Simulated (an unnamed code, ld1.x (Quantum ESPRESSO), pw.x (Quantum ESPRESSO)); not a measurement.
From atom to crystal: TM potential for Zr (Z = 40)

ld1.x (Quantum ESPRESSO) 7.5 input, shortened:

```
&input
   title='Zr', zed=40., rel=1, dft='PBE', iswitch=3,
   config='[Kr] 4d2 5s2 5p0'
 /
 &inputp
   pseudotype=2, tm=.true., lloc=2,
   nlcc=.true., new_core_ps=.true.
 /
3
5S  1  0   2.00   0.00  2.30  2.30  0.0
5P  2  1   0.00   0.00  3.35  3.35  0.0
4D  3  2   2.00   0.00  2.20  2.20  0.0
 &test
   configts(1)='4d2 5s2 5p0'
 /
```

Atomic tests: cutoffs needed: 30 Ry and 35 Ry (the cutoffs (Ry, on a coarse ladder) from which the occupation-weighted sum of valence levels, in a spherical-Bessel basis at the reference potential, stays within 10 and 1 mRy of its value at 400 Ry); ghost test: ghost states, extra bound levels that the all-electron valence spectrum of the same l lacks: s at -39.2 eV, p at -12.9 eV; a true bound ghost makes a file unfit for plane-wave use (spherical-Bessel basis up to 400 Ry, 20 bohr box); configuration tests: 1 of 7 tests not solved or not reliable.

Crystal test: sc Zr in pw.x 7.5, no spin, 11³ k-points, Fermi–Dirac smearing 0.01 Ry, cutoffs 50/200 Ry. The reference is all-electron LAPW (unnamed code) with the same functional, mesh and smearing; V0 and B0 come from Birch–Murnaghan fits to the pressures at five volumes. Errors are pseudo minus all-electron; Δ is the rms difference of the E(V) curves that follow from these fits, minima aligned, over ±6 % about the mean V0. Mesh and smearing are coarse, so the numbers serve the comparison and aren't converged zero-temperature values; the lattice is a test structure that the element need not adopt.

All-electron: a0 = 2.917 Å (V0 = 24.83 Å³/atom), B0 = 65.9 GPa.

**Question.** How far does the potential miss the all-electron equation of state?

**Answer.** mean pressure error (GPa): +21.65. The pressure does not cross zero within the volumes sampled, so no fit is given. The largest radius (3.35 bohr) exceeds half the bond length (2.76 bohr), so the spheres overlap, which is one possible source of error among others. This is a poor potential for the solid. Note: ghost states, extra bound levels that the all-electron valence spectrum of the same l lacks: s at -39.2 eV, p at -12.9 eV. A true bound ghost makes a file unfit for plane-wave use. Atomic configuration tests: 1 of 7 tests not solved or not reliable.

```
V (Å³/atom)  P all-electron (GPa)  P pseudo (GPa)
     23.789                  3.03           24.93
     24.415                  1.13           22.95
     25.041                 -0.56           21.12
     25.667                 -2.07           19.45
     26.293                 -3.42           17.90
```

**Question.** At the middle volume, how do free energy and pressure move when the wave cutoff is lowered (ecutrho kept at four times it)?

**Answer.**

```tsv
cutoff (Ry)	shift of F (meV/atom)	shift of P (GPa)
22	+92.4	-0.27
30	+27.9	-0.45
40	+8.1	+0.19
```

Input at the middle volume:

```
&control
  calculation='scf', prefix='x', pseudo_dir='./', outdir='./tmp', tstress=.true., disk_io='low'
/
&system
  ibrav=0, nat=1, ntyp=1, ecutwfc=50, ecutrho=200, nbnd=9,
  occupations='smearing', smearing='fd', degauss=0.01
/
&electrons
  conv_thr=1e-09, mixing_beta=0.4, electron_maxstep=70
/
ATOMIC_SPECIES
Zr 1.0 Zr.UPF
CELL_PARAMETERS angstrom
  2.92561533 0.00000000 0.00000000
  0.00000000 2.92561533 0.00000000
  0.00000000 0.00000000 2.92561533
ATOMIC_POSITIONS crystal
Zr 0.0000 0.0000 0.0000
K_POINTS automatic
11 11 11 0 0 0
```

```bash
pw.x < Zr.scf.in > Zr.scf.out
```

Lines of the output:

```
Message from routine setup:
     using ibrav=0 with symmetry is DISCOURAGED, use correct ibrav instead
     lattice parameter (alat)  =       5.5286  a.u.
     unit-cell volume          =     168.9850 (a.u.)^3
     number of electrons       =         4.00
     number of Kohn-Sham states=            9
     kinetic-energy cutoff     =      50.0000  Ry
     charge density cutoff     =     200.0000  Ry
     scf convergence threshold =      1.0E-09
     Exchange-correlation= PBE
     number of k points=    56  Fermi-Dirac smearing, width (Ry)=  0.0100
     iteration #  1     ecut=    50.00 Ry     beta= 0.40
     total energy              =     -19.60298918 Ry
     estimated scf accuracy    <       7.24135366 Ry
     iteration #  2     ecut=    50.00 Ry     beta= 0.40
     total energy              =     -21.33724396 Ry
     estimated scf accuracy    <       0.21723751 Ry
     iteration #  3     ecut=    50.00 Ry     beta= 0.40
     total energy              =     -21.30122651 Ry
     estimated scf accuracy    <       0.06580406 Ry
     iteration #  4     ecut=    50.00 Ry     beta= 0.40
     total energy              =     -21.30525261 Ry
     estimated scf accuracy    <       0.00032988 Ry
     iteration #  5     ecut=    50.00 Ry     beta= 0.40
     c_bands:  1 eigenvalues not converged
     total energy              =     -21.30563703 Ry
     estimated scf accuracy    <       0.00011001 Ry
     iteration #  6     ecut=    50.00 Ry     beta= 0.40
     total energy              =     -21.30561522 Ry
     estimated scf accuracy    <       0.00004723 Ry
     iteration #  7     ecut=    50.00 Ry     beta= 0.40
     total energy              =     -21.30561822 Ry
     estimated scf accuracy    <       0.00000390 Ry
     iteration #  8     ecut=    50.00 Ry     beta= 0.40
     total energy              =     -21.30561764 Ry
     estimated scf accuracy    <       0.00000167 Ry
     iteration #  9     ecut=    50.00 Ry     beta= 0.40
     total energy              =     -21.30561799 Ry
     estimated scf accuracy    <       0.00000005 Ry
     iteration # 10     ecut=    50.00 Ry     beta= 0.40
     total energy              =     -21.30561799 Ry
     estimated scf accuracy    <       0.00000003 Ry
     iteration # 11     ecut=    50.00 Ry     beta= 0.40
     total energy              =     -21.30561799 Ry
     estimated scf accuracy    <       0.00000002 Ry
     iteration # 12     ecut=    50.00 Ry     beta= 0.40
     the Fermi energy is     6.6965 ev
!    total energy              =     -21.30561799 Ry
     estimated scf accuracy    <          1.0E-11 Ry
     smearing contrib. (-TS)   =      -0.00043324 Ry
     The total energy is F=E-TS. E is the sum of the following terms:
     one-electron contribution =       2.09886871 Ry
     hartree contribution      =       1.82273350 Ry
     xc contribution           =     -17.01554655 Ry
     ewald contribution        =      -8.21124042 Ry
     convergence has been achieved in  12 iterations
          total   stress  (Ry/bohr**3)                   (kbar)     P=      211.25
```

The run at the middle volume (56 k-points, 12 iterations) took about 4.7 s on one core of a shared host (Neoverse-V2, 32 threads, 247 GiB, load 26).
